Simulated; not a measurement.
Method: DFT PBE, scalar-relativistic, plane waves, PAW. Settings: cutoff 420 eV, Γ-centred meshes spaced at most about 0.3 Å⁻¹, and about 0.25 Å⁻¹ or finer for metals (2π included), Gaussian smearing. No spin polarisation.

Energies over the elements count from the elements' standard structures at the same level, with no fitted energy shifts.

All energies are static (0 K, no zero-point motion). Only the structures computed here compete, so a lower one can exist. The reference form of Se is held partly by dispersion forces, which this level lacks.

A search for ZrInSe3 gave 5 distinct relaxed structures. Coordination counts Se atoms around In and Zr (those within 1.25 times the shortest such distance or 1.15 times the sum of covalent radii, 1.27 where that leaves under three; a plus sign parts nearer from farther groups). Cells relaxed within their symmetry can be saddle points.

Problem. What is the best candidate for ZrInSe3?

Solution. The one with the ilmenite type, space group R-3 (No. 148), reached from: a cell proposed by chemical analogy. It has a = 6.909 Å, c = 19.543 Å, 26.9 Å³/atom, no gap on the mesh. Zr has 6 Se at 2.68–2.74 Å; In has 3 Se at 2.80 Å and 3 Se at 3.06 Å; around Se lie 2 Zr at 2.68–2.74 Å, 1 In at 2.80 Å and 1 In at 3.06 Å. Its energy over the elements is −0.91 eV/atom. A negative formation energy is needed for stability but isn't enough: competing phases decide. An observed structure of this formula, if there is one, may be missing.

```cif
data_structure
_symmetry_space_group_name_H-M 'R-3:H'
_symmetry_Int_Tables_number 148
_cell_length_a 6.9092
_cell_length_b 6.9092
_cell_length_c 19.5427
_cell_angle_alpha 90.000
_cell_angle_beta 90.000
_cell_angle_gamma 120.000
_cell_volume 807.93
loop_
_atom_site_label
_atom_site_type_symbol
_atom_site_symmetry_multiplicity
_atom_site_Wyckoff_symbol
_atom_site_fract_x
_atom_site_fract_y
_atom_site_fract_z
_atom_site_occupancy
Zr1 Zr 6 c 0.66667 0.33333 0.17443 1
In1 In 6 c 0.33333 0.66667 0.30410 1
Se1 Se 18 f 0.71441 0.03395 0.24893 1
```

Problem. How much higher is the R-3 structure with 27.9 Å³/atom and coordination Zr 6, In 3 (reached from: a cell proposed by chemical analogy)?

Solution. 19 meV/atom. Its gap on the mesh is 0.61 eV.

Problem. How much higher is the R3m structure with 26.8 Å³/atom and coordination Zr 6, In 3+3 (reached from: a cell proposed by chemical analogy)?

Solution. 23 meV/atom. It has no gap on its mesh.
